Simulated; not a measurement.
Put W5C in I4/mmm (No. 139): W on 4e, 2a and 4e; C on 2b. The guess for W5C was proposed by analogy with related compounds.

Level of theory: DFT PBE, scalar-relativistic, plane waves, PAW. Cutoff 420 eV, Γ-centred mesh, Gaussian smearing, no spin polarisation.

The zero of energy is the elements' standard structures at the same level; no fitted shifts are applied.

**Question.** Predict the relaxed structure.

**Answer.**

Space group I4/mmm (No. 139). a = 3.142 Å, b = 3.142 Å, c = 17.658 Å, α = 90.00°, β = 90.00°, γ = 90.00°
```tsv
atom	site	symmetry	x	y	z
W	4e	4mm	0.5000	0.5000	0.1168
W	2a	4/mmm	0.0000	0.0000	0.0000
W	4e	4mm	0.5000	0.5000	0.2969
C	2b	4/mmm	0.5000	0.5000	0.0000
```

Around W on a site of symmetry 4mm lie 1 C at 2.06 Å, 4 W at 2.69 Å and 9 W at 3.03–3.18 Å; W on a site of symmetry 4/mmm has 4 C at 2.22 Å and 12 W at 3.03–3.14 Å; W on a second site of symmetry 4mm has 8 W at 2.69–2.77 Å and 5 W at 3.14–3.18 Å; C has 2 W at 2.06 Å and 4 W at 2.22 Å. Another local minimum with the same sites may exist.

**Question.** Where does its energy lie, and is it a metal?

**Answer.** The energy over the elements is +0.16 eV/atom and the gap on the 14×14×14 mesh of the 6-atom cell is 0 eV (a metal). A positive value: parting into the elements would lower its energy.

The last run used Gaussian smearing of 0.10 eV. Spin–orbit coupling, which can matter for W, is left out. The reference form of C is held partly by dispersion forces, which this level lacks. A structure relaxed within its symmetry needn't be a true minimum.

Time and hardware: of two of the runs behind this (PBE cell relaxation; inputs of 6 atoms), the shorter took 57 s of wall time and the longer 4.3 min, on one thread of Arm Neoverse V2. Launch command: `dft run input.yaml --threads 1 --pin off --max-ram 2560MiB --backend cpu --events-out ev --progress --plain --runs-dir out`. The hosts were shared, and the program was a development build.
